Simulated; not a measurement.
**What a trial cell of Pt3F relaxes into**

All numbers below come from DFT PBE, scalar-relativistic, plane waves, PAW.

Pt3F was placed on the anti-ReO3 structure type (Pm-3m, No. 221), with F in place of Re, Pt in place of O, at a guessed volume.

The final relaxation ran on this input, with the default PAW datasets:

```yaml
crystal:
  lattice:
    - [4.3748281439, 0.0, 0.0]
    - [0.0, 4.3748281439, 0.0]
    - [0.0, 0.0, 4.3748281439]
  atoms:
    - { symbol: Pt, position: [0.5, 0.0, 0.0] }
    - { symbol: Pt, position: [0.0, 0.5, 0.0] }
    - { symbol: Pt, position: [0.0, 0.0, 0.5] }
    - { symbol: F, position: [0.0, 0.0, 0.0] }
basis:
  ecutwfc: 420
kpoints:
  mp_grid: { grid: [10, 10, 10] }
hamiltonian:
  xc: pbe
scf:
  occupations: { method: gaussian, width: 0.1 }
output:
  forces: true
  stress: true
  eigenvalues: true
relax:
  adjacent_minimum: "off"
  f_tol: 0.01
  max_steps: 80
  cell: { stress_tol: 0.05 }
```

Launched as:

```bash
dft run input.yaml --threads 1 --pin off --max-ram 2560MiB --backend cpu --events-out ev --progress --plain --runs-dir out
```

Time: 17 s on 1 thread of Intel(R) Xeon(R) Platinum 8259CL CPU @ 2.50GHz (Skylake/Cascade Lake), with other jobs on the host, peak memory 0.48 GiB.

End of the output:

```
SCF converged after 10 iterations
Free energy (F): -38368.770300 eV
Harris-Foulkes:  -38368.770300 eV  (|F-HF|=7.28e-12)
Internal energy: -38368.717318 eV  (E = F + TS)
E sigma→0 (E₀):  -38368.743809 eV
Entropy (-TS):   -0.052982 eV (-13.246 meV/atom)
Fermi energy:    10.851538 eV
--- Per-component energies (eV) ---
  E_band       = -999.796940
  E_kinetic    = 2114.849443
  E_local      = -8124.708310  (includes V_loc(G=0)·N_el)
  E_nonlocal   = 682.197438
  E_hartree    = 3129.707139
  E_xc         = -855.681928
  E_vxc        = -997.777518  (∫ρ·V_xc dr)
  E_paw        = -28564.548615  (= ΣΔE_a)
  E_vpaw       = -933.774744  (= ΣTr[D̂ρ^β])
  E_aug_tail   = 0.002454  (compensation charges beyond the density's cutoff)
  E_ewald      = -6750.534938
  E_smearing   = -0.052982  (= −TS)
  E_closure    = 0.000000  (closes the sum)
  Σ components = -38368.770300   (vs F -38368.770300, Δ=0.00e0)
--- Forces (eV/Å), atoms counted from 1 ---
  atom   1  Pt     0.00000000     0.00000000     0.00000000
  atom   2  Pt     0.00000000     0.00000000     0.00000000
  atom   3  Pt     0.00000000     0.00000000     0.00000000
  atom   4  F      0.00000000     0.00000000     0.00000000
  max |Σ_I F_I| component: 7.35e-29 eV/Å
--- Stress (GPa, compression-positive) ---
       -0.041935       0.000000       0.000000
        0.000000      -0.041935       0.000000
        0.000000       0.000000      -0.041935
  P = ⅓ Tr σ = -0.0419 GPa (-0.419 kbar)
--- Relaxed structure (1 steps of the walk, 1 accepted, 1 SCFs on fresh bases) ---
  F+E_penalty+E_count = -38368.77029966 eV   max|allowed force component| = 3.100e-29 eV/Å   (the final SCF, on the basis selected at the relaxed cell)
  cell:  # Å, volume = 83.7304 Å³
    - [4.374828, 0.0, 0.0]
    - [0.0, 4.374828, 0.0]
    - [0.0, 0.0, 4.374828]
  atoms:
    - { symbol: Pt, position: [0.5, 0.0, 0.0] }
    - { symbol: Pt, position: [0.0, 0.5, 0.0] }
    - { symbol: Pt, position: [0.0, 0.0, 0.5] }
    - { symbol: F, position: [0.0, 0.0, 0.0] }
```

Absolute energies hang on the potentials; compare differences alone.

The result has space group Pm-3m (No. 221). Around Pt lie 2 F at 2.19 Å; around F lie 6 Pt at 2.19 Å.

Against the elements it lies at 1.48 eV/atom. Formation energies are uncorrected and refer to the elements' standard structures at the same level (F₂ as a molecule).

For metals, differences of a few meV/atom aren't resolved. Spin–orbit coupling is left out.

Symmetry constrained the relaxation, so the result can be a saddle point.